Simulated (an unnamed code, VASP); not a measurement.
MoS2 in VASP and in the unnamed code

INCAR

```
SYSTEM = MoS2
PREC = Accurate
ENCUT = 520
EDIFF = 1E-6
ISMEAR = 0
SIGMA = 0.04
LREAL = .FALSE.
LASPH = .TRUE.
NELM = 100
ALGO = Normal
ISIF = 2
LWAVE = .FALSE.
LCHARG = .FALSE.
LDIPOL = .TRUE.
IDIPOL = 3
DIPOL = 0.5 0.5 0.347
GGA = PS
IVDW = 13
NBANDS = 20
```

KPOINTS

```
Automatic mesh
0
G
  12 12 1
  0 0 0
```

File POSCAR:

```
MoS2
1.0
    3.1809039431      0.0000000000      0.0000000000
   -1.5904519716      2.7547436217      0.0000000000
    0.0000000000      0.0000000000     25.9000000000
S Mo
2 1
Direct
    0.6666666667      0.3333333333      0.2874310535
    0.6666666667      0.3333333333      0.4064925510
    0.3333333333      0.6666666667      0.3469787243
```

Input for the unnamed code:

```yaml
crystal:
  lattice:
    - [3.1809039431, 0.0, 0.0]
    - [-1.5904519716, 2.7547436217, 0.0]
    - [0.0, 0.0, 25.9]
  atoms:
    - { symbol: S, position: [0.6666666667, 0.3333333333, 0.2874310535] }
    - { symbol: Mo, position: [0.3333333333, 0.6666666667, 0.3469787243] }
    - { symbol: S, position: [0.6666666667, 0.3333333333, 0.406492551] }
basis:
  ecutwfc: 420
kpoints:
  mp_grid: { grid: [12, 12, 1] }
hamiltonian:
  xc: pbesol
  dispersion: d4
  pseudopotentials: { kind: paw, paw: { folder: soft_1 } }
scf:
  occupations: { method: gaussian, width: 0.04 }
  n_extra_bands: 7
  max_iter: 160
output:
  forces: true
  eigenvalues: true
  write_density: true
  write_potential: true
  elf: true
  volumetric_format: npy
efield:
  axis: 3
  dipole_correction: true
```

Alike in both runs: task single point; functional PBEsol; dispersion D4; k mesh 12 × 12 × 1; occupations gaussian, width 0.04 eV; no spin polarisation.

|  | VASP | unnamed code |
| --- | --- | --- |
| version | VASP 6.6.1 | unnamed code |
| potentials or method | VASP PAW PBE potentials, release 64 (S, Mo_sv) | scalar-relativistic, plane waves, PAW |
| plane-wave cutoff (eV) | 520 | 420 |
| valence electrons in the cell | 26 | 26 |

The unnamed code gave:

- gap on the k mesh at the Fermi level (eV): 1.54
- least direct gap on the mesh (eV): 1.65
- rms of the force components (eV/Å): 0.007

Question: Estimate VASP's values.

Answer: gap on the k mesh at the Fermi level (eV): 1.55; least direct gap on the mesh (eV): 1.66; rms of the force components (eV/Å): 0.006.

With one functional, cell and mesh, what is left measures potentials, basis and numerics. The unnamed code warned: «pseudo_functional_mismatch».

Caveats: the PAW data sets were made with another functional, which shifts forces and pressure a little (VASP). Expect the measured gap to be larger: semilocal functionals such as PBEsol lack the derivative discontinuity.

Cost of the runs:

- unnamed code: 7.5 s of wall time on 2 threads of an Intel Xeon Platinum 8259CL (Skylake/Cascade Lake), started by `dft run input.yaml --threads 2 --pin off --max-ram 5120MiB --backend cpu --events-out ev --progress --plain --runs-dir out`.

Each run was timed once on a shared host, so it is rough. A run may also have computed things that aren't shown. The unnamed code was a development build.
